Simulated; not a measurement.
A calculation with the unnamed code. Plane-wave DFT: natural occupations of the f shells on orthogonalised atomic orbitals at the end of the run, rising, by spin; atoms or cell relaxed as the task says.

```
cell
1.0
    -3.9566   -3.9566    0.0000
     3.9566   -3.9566    0.0000
     0.0000    0.0000    9.8492
Gd Cu Si
4 7 8
Direct
  0.5000 0.5000 0.0000
  0.5000 0.0000 0.5000
  0.0000 0.0000 0.0000
  0.0000 0.5000 0.5000
  0.2500 0.7500 0.7500
  0.7500 0.7500 0.2500
  0.7500 0.2500 0.7500
  0.2560 0.7389 0.2530
  0.2500 0.2500 0.7500
  0.7476 0.2481 0.2554
  0.7500 0.7500 0.7500
  0.4833 0.4979 0.3792
  0.5000 0.0000 0.8807
  0.0060 0.9927 0.3792
  0.0000 0.5000 0.8807
  0.5000 0.5000 0.6193
  0.4992 0.9981 0.1172
  0.0000 0.0000 0.6193
  0.9935 0.5000 0.1166
```

Starting moments (μB): Gd number 1 7.65, Gd number 2 7.65, Gd number 3 7.65, Gd number 4 7.65; others 0.

- cell charge: 0 e
- spin: collinear
- scf start: atoms
- lower state search: off
- functional: PBEsol
- wave cutoff: 420 eV
- k mesh: 4, 4, 2
- k shift: 0.5, 0.5, 0.5 mesh steps
- gaussian smearing: 0.05 eV
- task: relax atoms

Problem. How are the f shells occupied at the end?

Solution. 

```tsv
shell atom	shell element	shell spin	shell occupation 1 (e)	shell occupation 2 (e)	shell occupation 3 (e)	shell occupation 4 (e)	shell occupation 5 (e)	shell occupation 6 (e)	shell occupation 7 (e)
1	Gd	up	1	1	1	1	1	1	1
1	Gd	down	0.01	0.01	0.02	0.02	0.02	0.03	0.03
2	Gd	up	1	1	1	1	1	1	1
2	Gd	down	0.01	0.01	0.02	0.02	0.02	0.03	0.03
3	Gd	up	1	1	1	1	1	1	1
3	Gd	down	0.01	0.01	0.02	0.02	0.02	0.03	0.03
4	Gd	up	1	1	1	1	1	1	1
4	Gd	down	0.01	0.01	0.02	0.02	0.02	0.03	0.03
```

Caveats: Gd without a U keeps its half-filled shell, but its 4f levels lie too near the Fermi level; occupations loosely converged; open f or d shells may hold a state above the lowest; the supercell is small.

Wall times: PBEsol single point (20 atoms), 8.7 s; PBEsol cell relaxation (2 runs, 5 atoms), 26 to 51 s each; PBEsol relaxation (19 atoms), 4.6 min. They ran on 8 threads of Arm Neoverse V1. Launch command: `dft run input.yaml --threads 8 --pin off --max-ram 14336MiB --backend cpu --events-out ev --progress --plain --runs-dir out`. Each time covers all that its run computed. The hosts were shared, and the program was a development build.
